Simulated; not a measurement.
# MoC: the cost of one run

Computed with an electronic-structure code (DFT PBEsol, scalar-relativistic, plane waves, PAW, unless a step's input says otherwise).

### Step 1. The starting structure

The structure is hexagonal, space group P-6m2 (No. 187). Conventional cell: a = 2.912 Å, b = 2.912 Å, c = 2.820 Å, α = 90.00°, β = 90.00°, γ = 120.00°. Mo (site symmetry -6m2) is surrounded by 6 C at 2.19 Å. Around C (site symmetry -6m2) lie 6 Mo at 2.19 Å.

Structure file:

```
Mo C
1.0
     2.91199    0.00000    0.00000
    -1.45600    2.52186    0.00000
     0.00000    0.00000    2.82038
Mo C
1 1
Direct
  0.00000 0.00000 0.00000
  0.33333 0.66667 0.50000
```

The structure comes from the Materials Project (structure only).

### Step 2. A distortion that keeps the symmetry

The change: strain xx, yy, zz, yz, xz, xy = -2.6, -2.6, +6.4, +0.0, +0.0, +0.0 %.

input.yaml reads:

```yaml
crystal:
  lattice:
    - [2.8365417345, 0.0, 0.0]
    - [-1.4182708673, 2.456517201, 0.0]
    - [0.0, 0.0, 3.0011360686]
  atoms:
    - { symbol: Mo, position: [0.0, 0.0, 0.0] }
    - { symbol: C, position: [0.33333333, 0.66666667, 0.5] }
basis:
  ecutwfc: 420
kpoints:
  mp_grid: { grid: [18, 18, 14] }
hamiltonian:
  xc: pbesol
scf:
  occupations: { method: gaussian, width: 0.1 }
output:
  forces: true
  stress: true
  eigenvalues: true
  write_density: true
  write_potential: true
  elf: true
  volumetric_format: npy
```

Launch:

```bash
dft run input.yaml --threads 1 --pin off --max-ram 1331MiB --backend cpu --events-out ev --progress --plain --runs-dir out
```

What time and memory should one allow on 1 thread of an x86-64 CPU, shared host?

About 16 s, with a peak of 0.39 GiB.
